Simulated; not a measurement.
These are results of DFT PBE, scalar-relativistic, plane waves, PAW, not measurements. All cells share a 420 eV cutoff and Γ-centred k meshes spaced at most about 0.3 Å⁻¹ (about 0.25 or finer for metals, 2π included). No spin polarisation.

These are static total energies at zero pressure.

Two relaxed structures of ZrTi3C4:

1.

```cif
data_structure
_symmetry_space_group_name_H-M 'Pm-3m'
_symmetry_Int_Tables_number 221
_cell_length_a 4.4441
_cell_length_b 4.4441
_cell_length_c 4.4441
_cell_angle_alpha 90.000
_cell_angle_beta 90.000
_cell_angle_gamma 90.000
_cell_volume 87.77
loop_
_atom_site_label
_atom_site_type_symbol
_atom_site_symmetry_multiplicity
_atom_site_Wyckoff_symbol
_atom_site_fract_x
_atom_site_fract_y
_atom_site_fract_z
_atom_site_occupancy
Zr1 Zr 1 b 0.50000 0.50000 0.50000 1
Ti1 Ti 3 d 0.00000 0.00000 0.50000 1
C1 C 3 c 0.50000 0.50000 0.00000 1
C2 C 1 a 0.00000 0.00000 0.00000 1
```

2.

```cif
data_structure
_symmetry_space_group_name_H-M 'Pmmm'
_symmetry_Int_Tables_number 47
_cell_length_a 3.1379
_cell_length_b 4.4471
_cell_length_c 6.2747
_cell_angle_alpha 90.000
_cell_angle_beta 90.000
_cell_angle_gamma 90.000
_cell_volume 87.56
loop_
_atom_site_label
_atom_site_type_symbol
_atom_site_symmetry_multiplicity
_atom_site_Wyckoff_symbol
_atom_site_fract_x
_atom_site_fract_y
_atom_site_fract_z
_atom_site_occupancy
Zr1 Zr 1 h 0.50000 0.50000 0.50000 1
Ti1 Ti 2 q 0.00000 0.00000 0.24413 1
Ti2 Ti 1 f 0.50000 0.50000 0.00000 1
C1 C 2 r 0.00000 0.50000 0.76284 1
C2 C 1 b 0.50000 0.00000 0.00000 1
C3 C 1 d 0.50000 0.00000 0.50000 1
```

**Question.** Which placement of the atoms is lower in energy, and by how much?

**Answer.** Cell 2 is lower, by 16 meV/atom. The two share one framework of sites and differ in which element sits where. Cell 1 has Zr and Ti ordered on rock salt sites, space group Pm-3m (No. 221), 11.0 Å³/atom and no gap on its mesh; cell 2 has Zr and Ti ordered on rock salt sites, space group Pmmm (No. 47), 10.9 Å³/atom and no gap. Counting C atoms around Ti and Zr (those within 1.25 times the shortest such distance or 1.15 times the sum of covalent radii, 1.27 where that leaves under three), cell 1 and cell 2 both have Zr 6, Ti 6. Both come from invented guesses. The lowest form computed isn't among them: it has Zr and Ti ordered on rock salt sites, space group Cmmm (No. 65), 10.9 Å³/atom and lies 5 meV/atom below the best shown. Checks on cell 1: no imaginary mode at Γ (other wave vectors untested).

The k mesh leaves some 4 meV/atom of noise in the energy of each metallic cell. Cells relaxed within their symmetry can be saddle points.
